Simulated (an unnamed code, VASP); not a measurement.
PtS: VASP beside the unnamed code

```
CELL_PARAMETERS angstrom
0.00000 2.54522 2.54522
2.54522 0.00000 2.54522
2.54522 2.54522 0.00000
ATOMIC_POSITIONS crystal
Pt 0.00000 0.00000 0.00000
S 0.50000 0.50000 0.50000
```

Change from the starting cell: volume scaled by 1.025.

Alike in both runs: task single point; functional PBE; k mesh 13 × 13 × 13; occupations fermi-dirac, width 0.05 eV; no spin polarisation.

|  | VASP | unnamed code |
| --- | --- | --- |
| version | VASP 6.6.1 | unnamed code |
| potentials or method | VASP PAW PBE potentials, release 64 (Pt, S), cutoff 520 eV | all-electron LAPW, scalar-relativistic |

```tsv
	VASP	unnamed code	unnamed code less VASP
pressure (GPa)	-3.7	-3.4	+0.25
```

The unnamed code ran all-electron here, so the differences hold the error of VASP's frozen core and of both bases.

The runs have no spin-orbit coupling, so splittings on Pt are missing.
